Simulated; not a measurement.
A trial form of La₄NbO₃

Level of theory: DFT PBE, scalar-relativistic, plane waves, PAW. Cutoff 420 eV, Gaussian smearing, Γ-centred meshes. Cell and atoms relax first on a coarse mesh, the cell is then made exact in the group found at 0.06 to 0.08 Å, and last on a converged mesh; the steps can't lower the symmetry of their start. No spin polarisation.

This trial cell of La₄NbO₃ was written down by chemical analogy (R-3m, No. 166). Its size is a guess.

```xyz
8
Lattice="1.9250 1.1114 12.3833 -1.9250 1.1114 12.3833 0.0000 -2.2228 12.3833" Properties=species:S:1:pos:R:3 pbc="T T T"
La    0.0000    0.0000    4.8295
La    0.0000    0.0000   32.3205
La    0.0000    0.0000   14.4885
La    0.0000    0.0000   22.6615
Nb    0.0000    0.0000    0.0000
O     0.0000    0.0000   28.2489
O     0.0000    0.0000    8.9011
O     0.0000    0.0000   18.5750
```

The zero of energy is the elements' standard structures at the same level (O₂ as a molecule); no fitted shifts are applied.

Question: Which structure results?

Answer: The symmetry stays R-3m (No. 166). The volume per atom grows by 1.3 %, from 19.9 to 20.1 Å³. The shortest distance goes from 2.60 Å (La–O) to 2.56 Å (La–O). The ratio c/a of the conventional cell changes by a factor of 1.23. Conventional cell: a = 3.604 Å, c = 42.948 Å. La on its first site has 6 O at 2.56–2.57 Å; La on its second site is surrounded by 3 O at 2.60 Å and 3 Nb at 3.33 Å; around Nb lie 6 La at 3.33 Å and 6 Nb at 3.60 Å; around O on a site of symmetry 3m lie 6 La at 2.56–2.60 Å; O on a site of symmetry -3m has 6 La at 2.57 Å.

```cif
data_structure
_symmetry_space_group_name_H-M 'R-3m:H'
_symmetry_Int_Tables_number 166
_cell_length_a 3.6040
_cell_length_b 3.6040
_cell_length_c 42.9476
_cell_angle_alpha 90.000
_cell_angle_beta 90.000
_cell_angle_gamma 120.000
_cell_volume 483.10
loop_
_atom_site_label
_atom_site_type_symbol
_atom_site_symmetry_multiplicity
_atom_site_Wyckoff_symbol
_atom_site_fract_x
_atom_site_fract_y
_atom_site_fract_z
_atom_site_occupancy
La1 La 6 c 0.33333 0.66667 0.79814 1
La2 La 6 c 0.66667 0.33333 0.72729 1
Nb1 Nb 3 a 0.00000 0.00000 0.00000 1
O1 O 6 c 0.00000 0.00000 0.76352 1
O2 O 3 b 0.66667 0.33333 0.83333 1
```

Question: How does it come out in energy, and is it a metal?

Answer: The energy over the elements is −1.84 eV/atom. The gap on the 12×12×12 mesh of the 8-atom cell is 0 eV (a metal).

It lies below the elements, which doesn't yet make it stable against other compounds or structures.

The last run used Gaussian smearing of 0.10 eV. An odd number of electrons in the primitive cell allows no gap without spin; a larger cell or a magnetic state could open one. The cell is a metal run without spin; a magnetic state may lie lower. A structure relaxed within its symmetry needn't be a true minimum.

Wall times with 8 atoms in the input, where recorded: PBE single point, 1.8 min; PBE cell relaxation (2 runs), 2 to 18 min each. They ran on one thread of Arm Neoverse V1. Launch command: `dft run input.yaml --threads 1 --pin off --max-ram 2560MiB --backend cpu --events-out ev --progress --plain --runs-dir out`. This isn't a like-for-like benchmark. The hosts were shared with other jobs. The program was a development build.
